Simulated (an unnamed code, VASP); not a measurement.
**ZrSe2 in VASP and in the unnamed code**

```xyz
3
Lattice="3.7639 0.0000 0.0000 -1.8819 3.2596 0.0000 0.0000 0.0000 32.0000" Properties=species:S:1:pos:R:3 pbc="T T T"
Zr    0.0000    0.0000   16.0000
Se    0.0000    2.1731   17.5874
Se    1.8819    1.0865   14.4126
```

The cell was built by a generator and needn't be a form met in nature.

Alike in both runs: functional PBE; dispersion D3(BJ); k mesh 6 × 6 × 1; occupations gaussian, width 0.1 eV; no spin polarisation.

The unnamed code relaxed the structure, and its values are those at the end. VASP's run is a single point on that final structure, the one shown.

|  | VASP | unnamed code |
| --- | --- | --- |
| version | VASP 6.6.1 | unnamed code |
| potentials or method | VASP PAW PBE potentials, release 64 (Zr_sv, Se) | scalar-relativistic, plane waves, PAW |
| plane-wave cutoff (eV) | 520 | 420 |
| valence electrons in the cell | 24 | 44 |

The unnamed code gave:

- gap on the k mesh at the Fermi level (eV): 0.40
- least direct gap on the mesh (eV): 1.09
- rms of the force components (eV/Å): 0.003

Which values does VASP return?

gap on the k mesh at the Fermi level (eV): 0.40; least direct gap on the mesh (eV): 1.09; rms of the force components (eV/Å): 0.011.

The two sets of potentials don't hold the same shells in valence.

Run times:

|  | VASP | unnamed code |
| --- | --- | --- |
| wall time | not given | 30 s |
| run on | 1 core | 1 thread |
| processor | Intel Xeon Platinum 8488C (Sapphire Rapids) | Arm Neoverse V2 |
| launch command | `mpirun -np 1 vasp_std > vasp.out` | `dft run input.yaml --threads 1 --pin off --max-ram 3072MiB --backend cpu --events-out ev --progress --plain --runs-dir out` |

Each run was timed once on a host shared with other jobs, which can slow it. The unnamed code's time covers its whole relaxation, of 6 steps. The unnamed code was a development build.
